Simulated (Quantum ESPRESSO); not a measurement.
# CrRe3C4 (P-43m) in Quantum ESPRESSO: reference runs

Reference runs on CrRe3C4: the cell as given.

All numbers are computed with Quantum ESPRESSO 7.5; they aren't measurements. Logs are shortened: lines on timing, memory, paths and dates and some standing lists are left out, and cuts for length are marked.

## 1. The crystal as given

The structure is cubic, space group P-43m (No. 215). The conventional cell has a = 4.973 Å, b = 4.973 Å, c = 4.973 Å, α = 90.00°, β = 90.00°, γ = 90.00°. Around Cr (site symmetry -43m) lie 4 C at 2.14 Å. Re (site symmetry -42m) has 4 C at 2.15 Å as nearest neighbours. C (site symmetry 3m) has 1 Cr at 2.14 Å and 3 Re at 2.15 Å as nearest neighbours.

The cell was built by a generator and needn't be a form met in nature.

## 2. Single point, PBE, collinear spin, ferromagnetic start

The input, pw.in:

```
&CONTROL
  calculation = 'scf'
  prefix = 'pwscf'
  outdir = './tmp'
  pseudo_dir = './pseudo'
  tprnfor = .true.
  tstress = .true.
  disk_io = 'nowf'
/
&SYSTEM
  ibrav = 0
  nat = 8
  ntyp = 3
  ecutwfc = 55
  ecutrho = 440
  nbnd = 52
  occupations = 'smearing'
  smearing = 'fd'
  degauss = 0.00367493
  nspin = 2
  starting_magnetization(1) = 0.2143
  starting_magnetization(2) = 0.0667
  starting_magnetization(3) = 0
/
&ELECTRONS
  conv_thr = 1.6d-09
  electron_maxstep = 120
  mixing_beta = 0.3
/
ATOMIC_SPECIES
Cr    51.9961 cr_pbe_v1.5.uspp.F.UPF
Re   186.2070 Re_pbe_v1.2.uspp.F.UPF
C     12.0110 C.pbe-n-kjpaw_psl.1.0.0.UPF
CELL_PARAMETERS angstrom
   4.9734611300    0.0000000000    0.0000000000
   0.0000000000    4.9734611300    0.0000000000
   0.0000000000    0.0000000000    4.9734611300
ATOMIC_POSITIONS crystal
Cr     0.0000000000    0.0000000000    0.0000000000
Re     0.5000000000    0.0000000000    0.0000000000
Re     0.0000000000    0.0000000000    0.5000000000
Re     0.0000000000    0.5000000000    0.0000000000
C      0.2488396200    0.2488396200    0.2488396200
C      0.7511603800    0.7511603800    0.2488396200
C      0.7511603800    0.2488396200    0.7511603800
C      0.2488396200    0.7511603800    0.7511603800
K_POINTS automatic
6 6 6 0 0 0
```

Potentials or basis: SSSP 1.3 efficiency PBE.

On the command line:

```sh
OMP_NUM_THREADS=1 pw.x -in pw.in > pw.out
```

pw.out:

```text
This program is part of the open-source Quantum ESPRESSO suite
     for quantum simulation of materials; please cite
         "P. Giannozzi et al., J. Phys.:Condens. Matter 21 395502 (2009);
         "P. Giannozzi et al., J. Phys.:Condens. Matter 29 465901 (2017);
         "P. Giannozzi et al., J. Chem. Phys. 152 154105 (2020);
     in publications or presentations arising from this work. More details at

     file C.pbe-n-kjpaw_psl.1.0.0.UPF: wavefunction(s)  2S 2P renormalized
     Message from routine setup:
     using ibrav=0 with symmetry is DISCOURAGED, use correct ibrav instead

     G-vector sticks info
     --------------------
     sticks:   dense  smooth     PW     G-vecs:    dense   smooth      PW
     Sum        3093    1549    437               129187    45817    7123

     Using Slab Decomposition

     bravais-lattice index     =            0
     lattice parameter (alat)  =       9.3985  a.u.
     unit-cell volume          =     830.1810 (a.u.)^3
     number of atoms/cell      =            8
     number of atomic types    =            3
     number of electrons       =        75.00
     number of Kohn-Sham states=           52
     kinetic-energy cutoff     =      55.0000  Ry
     charge density cutoff     =     440.0000  Ry
     scf convergence threshold =      1.6E-09
     mixing beta               =       0.3000
     number of iterations used =            8  plain     mixing
     Exchange-correlation= SLA  PW   PBX  PBC
                           (   1   4   3   4   0   0   0)

     celldm(1)=   9.398479  celldm(2)=   0.000000  celldm(3)=   0.000000
     celldm(4)=   0.000000  celldm(5)=   0.000000  celldm(6)=   0.000000

     crystal axes: (cart. coord. in units of alat)
               a(1) = (   1.000000   0.000000   0.000000 )
               a(2) = (   0.000000   1.000000   0.000000 )
               a(3) = (   0.000000   0.000000   1.000000 )

     reciprocal axes: (cart. coord. in units 2 pi/alat)
               b(1) = (  1.000000  0.000000  0.000000 )
               b(2) = (  0.000000  1.000000  0.000000 )
               b(3) = (  0.000000  0.000000  1.000000 )

     PseudoPot. # 1 for Cr read from file:
     cr_pbe_v1.5.uspp.F.UPF
     Pseudo is Ultrasoft + core correction, Zval = 14.0
     Generated by new atomic code, or converted to UPF format
     Using radial grid of  857 points,  6 beta functions with:
                l(1) =   0
                l(2) =   0
                l(3) =   1
                l(4) =   1
                l(5) =   2
                l(6) =   2
     Q(r) pseudized with  8 coefficients,  rinner =    0.950   0.950   0.950
                                                       0.950   0.950

     PseudoPot. # 2 for Re read from file:
     Re_pbe_v1.2.uspp.F.UPF
     Pseudo is Ultrasoft + core correction, Zval = 15.0
     Generated by new atomic code, or converted to UPF format
     Using radial grid of  981 points,  8 beta functions with:
                l(1) =   0
                l(2) =   0
                l(3) =   1
                l(4) =   1
                l(5) =   2
                l(6) =   2
                l(7) =   3
                l(8) =   3
     Q(r) pseudized with  8 coefficients,  rinner =    1.150   1.150   1.150
                                                       1.150   1.150   1.150
                                                       1.150

     PseudoPot. # 3 for C  read from file:
     C.pbe-n-kjpaw_psl.1.0.0.UPF
     Pseudo is Projector augmented-wave + core cor, Zval =  4.0
     Generated using "atomic" code by A. Dal Corso  v.5.1
     Shape of augmentation charge: PSQ
     Using radial grid of 1073 points,  4 beta functions with:
                l(1) =   0
                l(2) =   0
                l(3) =   1
                l(4) =   1
     Q(r) pseudized with 0 coefficients

     atomic species   valence    mass     pseudopotential
     Cr               14.00    51.99610     Cr( 1.00)
     Re               15.00   186.20700     Re( 1.00)
     C                 4.00    12.01100     C ( 1.00)

     Starting magnetic structure
     atomic species   magnetization
     Cr              0.214
     Re              0.067
     C               0.000

     24 Sym. Ops. (no inversion) found

   Cartesian axes

     site n.     atom                  positions (alat units)
         1        Cr     tau(   1) = (   0.0000000   0.0000000   0.0000000  )
         2        Re     tau(   2) = (   0.5000000   0.0000000   0.0000000  )
         3        Re     tau(   3) = (   0.0000000   0.0000000   0.5000000  )
         4        Re     tau(   4) = (   0.0000000   0.5000000   0.0000000  )
         5        C      tau(   5) = (   0.2488396   0.2488396   0.2488396  )
         6        C      tau(   6) = (   0.7511604   0.7511604   0.2488396  )
         7        C      tau(   7) = (   0.7511604   0.2488396   0.7511604  )
         8        C      tau(   8) = (   0.2488396   0.7511604   0.7511604  )

     number of k points=    20  Fermi-Dirac smearing, width (Ry)=  0.0037
                       cart. coord. in units 2pi/alat
        k(    1) = (   0.0000000   0.0000000   0.0000000), wk =   0.0046296
        k(    2) = (   0.0000000   0.0000000   0.1666667), wk =   0.0277778
        k(    3) = (   0.0000000   0.0000000   0.3333333), wk =   0.0277778
        k(    4) = (   0.0000000   0.0000000  -0.5000000), wk =   0.0138889
        k(    5) = (   0.0000000   0.1666667   0.1666667), wk =   0.0555556
        k(    6) = (   0.0000000   0.1666667   0.3333333), wk =   0.1111111
[... 12 lines left out ...]
        k(   19) = (   0.3333333  -0.5000000  -0.5000000), wk =   0.0277778
        k(   20) = (  -0.5000000  -0.5000000  -0.5000000), wk =   0.0046296

     Dense  grid:   129187 G-vectors     FFT dimensions: (  64,  64,  64)

     Smooth grid:    45817 G-vectors     FFT dimensions: (  45,  45,  45)

     Check: negative core charge=   -0.000001
     Generating pointlists ...
     new r_m :   0.1778 (alat units)  1.6709 (a.u.) for type    1
     new r_m :   0.1783 (alat units)  1.6762 (a.u.) for type    2
     new r_m :   0.1778 (alat units)  1.6709 (a.u.) for type    3

     Initial potential from superposition of free atoms

     starting charge      72.4997, renormalised to      75.0000

     negative rho (up, down):  2.174E-01 1.901E-01
     Starting wfcs are   65 randomized atomic wfcs

     Self-consistent Calculation

     iteration #  1     ecut=    55.00 Ry     beta= 0.30
     Davidson diagonalization with overlap
     ethr =  1.00E-02,  avg # of iterations =  2.0

     negative rho (up, down):  2.221E-01 2.032E-01

     total energy              =    -819.32084818 Ry
     estimated scf accuracy    <       4.97318532 Ry

     total magnetization       =     0.93 Bohr mag/cell
     absolute magnetization    =     1.95 Bohr mag/cell
[... 253 lines left out ...]
     iteration # 23     ecut=    55.00 Ry     beta= 0.30
     Davidson diagonalization with overlap
     ethr =  4.93E-12,  avg # of iterations =  3.7

     negative rho (up, down):  2.047E-01 2.047E-01

     Magnetic moment per site  (integrated on atomic sphere of radius R)
     atom   1 (R=0.178)  charge= 11.5330  magn=  0.0002
     atom   2 (R=0.178)  charge= 10.3772  magn= -0.0000
     atom   3 (R=0.178)  charge= 10.3772  magn= -0.0000
     atom   4 (R=0.178)  charge= 10.3772  magn= -0.0000
     atom   5 (R=0.178)  charge=  3.2563  magn= -0.0000
     atom   6 (R=0.178)  charge=  3.2563  magn= -0.0000
     atom   7 (R=0.178)  charge=  3.2563  magn= -0.0000
     atom   8 (R=0.178)  charge=  3.2563  magn= -0.0000

     End of self-consistent calculation

 ------ SPIN UP ------------

          k = 0.0000 0.0000 0.0000 (  5743 PWs)   bands (ev):

   -69.5551 -69.5510 -69.5510 -60.1764 -32.0114 -32.0114 -32.0114 -31.3026
   -31.3026 -31.3026 -31.3016 -31.3016 -31.3016 -30.9948 -30.9948 -30.9948
    -0.8689   1.0565   1.0565   1.0565   5.6699   5.6699   5.7561   6.6960
     6.6960   6.6960   8.0349   8.0349   8.8862   8.8862   8.8862   9.5629
     9.5629   9.5629  10.6615  10.6615  10.6615  11.4384  11.4384  11.5802
    13.0765  13.0765  13.0765  13.2363  13.2363  13.2363  13.7428  14.4687
    15.4403  15.4403  16.9308  16.9308
[... 173 lines left out ...]
   -69.5523 -69.5523 -69.5523 -60.1781 -31.7732 -31.6096 -31.6096 -31.4446
   -31.3901 -31.3346 -31.3290 -31.3290 -31.2810 -31.2810 -31.2788 -31.2407
     0.5630   0.5739   0.5739   1.0016   6.5681   6.5681   6.6070   7.0806
     7.0806   7.0842   7.3704   7.8116   7.8300   8.3492   8.4410   8.4410
     9.8735  10.3352  10.4679  10.4679  10.5109  11.0577  11.0731  11.0731
    11.3705  11.3705  12.0827  13.0275  15.3146  15.3146  15.3938  15.5512
    15.9226  16.0549  16.0549  16.1261

          k =-0.5000-0.5000-0.5000 (  5832 PWs)   bands (ev):

   -69.5523 -69.5523 -69.5523 -60.1783 -31.6066 -31.6066 -31.6066 -31.4680
   -31.3902 -31.3902 -31.3344 -31.3344 -31.3344 -31.2789 -31.2789 -31.2789
     0.5781   0.5781   0.5781   1.0091   6.8001   6.8001   6.8001   7.0062
     7.0062   7.0062   7.2359   7.8501   7.8501   8.3864   8.3864   8.3864
    10.4769  10.4769  10.4769  10.6045  10.6045  10.9476  10.9476  10.9476
    11.1166  11.1166  11.1166  12.8143  15.7263  15.7263  15.8467  15.8467
    15.8467  15.8487  15.8487  15.8487

 ------ SPIN DOWN ----------

          k = 0.0000 0.0000 0.0000 (  5743 PWs)   bands (ev):

   -69.5551 -69.5510 -69.5510 -60.1762 -32.0112 -32.0112 -32.0112 -31.3026
   -31.3026 -31.3026 -31.3016 -31.3016 -31.3016 -30.9947 -30.9947 -30.9947
    -0.8689   1.0565   1.0565   1.0565   5.6700   5.6700   5.7561   6.6960
     6.6960   6.6960   8.0350   8.0350   8.8862   8.8862   8.8862   9.5629
     9.5629   9.5629  10.6615  10.6615  10.6615  11.4384  11.4384  11.5803
    13.0764  13.0764  13.0764  13.2365  13.2365  13.2365  13.7427  14.4687
    15.4404  15.4404  16.9307  16.9307
[... 173 lines left out ...]
   -69.5523 -69.5523 -69.5523 -60.1779 -31.7730 -31.6093 -31.6093 -31.4446
   -31.3902 -31.3346 -31.3290 -31.3290 -31.2810 -31.2810 -31.2788 -31.2406
     0.5630   0.5739   0.5739   1.0016   6.5681   6.5681   6.6070   7.0806
     7.0806   7.0842   7.3704   7.8117   7.8300   8.3492   8.4410   8.4410
     9.8735  10.3353  10.4680  10.4680  10.5110  11.0578  11.0731  11.0731
    11.3705  11.3705  12.0827  13.0274  15.3146  15.3146  15.3938  15.5511
    15.9226  16.0549  16.0549  16.1261

          k =-0.5000-0.5000-0.5000 (  5832 PWs)   bands (ev):

   -69.5523 -69.5523 -69.5523 -60.1781 -31.6063 -31.6063 -31.6063 -31.4680
   -31.3902 -31.3902 -31.3344 -31.3344 -31.3344 -31.2789 -31.2789 -31.2789
     0.5781   0.5781   0.5781   1.0091   6.8001   6.8001   6.8001   7.0062
     7.0062   7.0062   7.2359   7.8501   7.8501   8.3864   8.3864   8.3864
    10.4771  10.4771  10.4771  10.6046  10.6046  10.9476  10.9476  10.9476
    11.1166  11.1166  11.1166  12.8142  15.7263  15.7263  15.8467  15.8467
    15.8467  15.8488  15.8488  15.8488

     the Fermi energy is    10.9302 ev

!    total energy              =    -820.52871454 Ry
     estimated scf accuracy    <          4.1E-10 Ry
     smearing contrib. (-TS)   =      -0.00307849 Ry
     internal energy E=F+TS    =    -820.52563606 Ry

     The total energy is F=E-TS. E is the sum of the following terms:
     one-electron contribution =    -384.15217888 Ry
     hartree contribution      =     215.71366221 Ry
     xc contribution           =    -197.23001224 Ry
     ewald contribution        =    -430.16179884 Ry
     one-center paw contrib.   =     -24.69530830 Ry

     total magnetization       =     0.00 Bohr mag/cell
     absolute magnetization    =     0.00 Bohr mag/cell

     convergence has been achieved in  23 iterations

     negative rho (up, down):  2.047E-01 2.047E-01

     Forces acting on atoms (cartesian axes, Ry/au):

     atom    1 type  1   force =     0.00000000    0.00000000    0.00000000
     atom    2 type  2   force =     0.00000000    0.00000000    0.00000000
     atom    3 type  2   force =     0.00000000    0.00000000    0.00000000
     atom    4 type  2   force =     0.00000000    0.00000000    0.00000000
     atom    5 type  3   force =    -0.05351268   -0.05351268   -0.05351268
     atom    6 type  3   force =     0.05351268    0.05351268   -0.05351268
     atom    7 type  3   force =     0.05351268   -0.05351268    0.05351268
     atom    8 type  3   force =    -0.05351268    0.05351268    0.05351268

     Total force =     0.185373     Total SCF correction =     0.000004

     Computing stress (Cartesian axis) and pressure

     negative rho (up, down):  2.047E-01 2.047E-01
          total   stress  (Ry/bohr**3)                   (kbar)     P=     -215.85
  -0.00146729   0.00000000   0.00000000         -215.85        0.00        0.00
   0.00000000  -0.00146729   0.00000000            0.00     -215.85        0.00
   0.00000000   0.00000000  -0.00146729            0.00        0.00     -215.85

=------------------------------------------------------------------------------=
   JOB DONE.
=------------------------------------------------------------------------------=
```

Run time: 8.4 min. Hardware: 1 thread of Intel Xeon Platinum 8488C (Sapphire Rapids), shared host; peak memory 1.4 GiB.

Results:

- Free energy: -11163.8619 eV
- Pressure: -21.6 GPa
- Largest force: 2.383 eV/Å
- Band gap on the k mesh: none (metal or under the smearing width)
- Net moment: 0.00 μB per cell
- Absolute moment: 0.00 μB per cell
- Valence electrons inside the program's atomic spheres: Cr 11.53; Re 10.38; C 3.26

Forces on the atoms (eV/Å):
```
Cr   0.000  0.000  0.000
Re   0.000  0.000  0.000
Re   0.000  0.000  0.000
Re   0.000  0.000  0.000
C   -1.376 -1.376 -1.376
C    1.376  1.376 -1.376
C    1.376 -1.376  1.376
C   -1.376  1.376  1.376
```

Caveat: the starting moments collapsed, and a magnetic state may lie lower; so large a pressure means that the cell lies far from this level's equilibrium, or that cutoff or potentials fall short; forces of over 1 eV/Å show positions far from the minimum, so gaps and moduli don't describe the material at rest. Spin-orbit coupling is left out, which matters for the levels of Re.
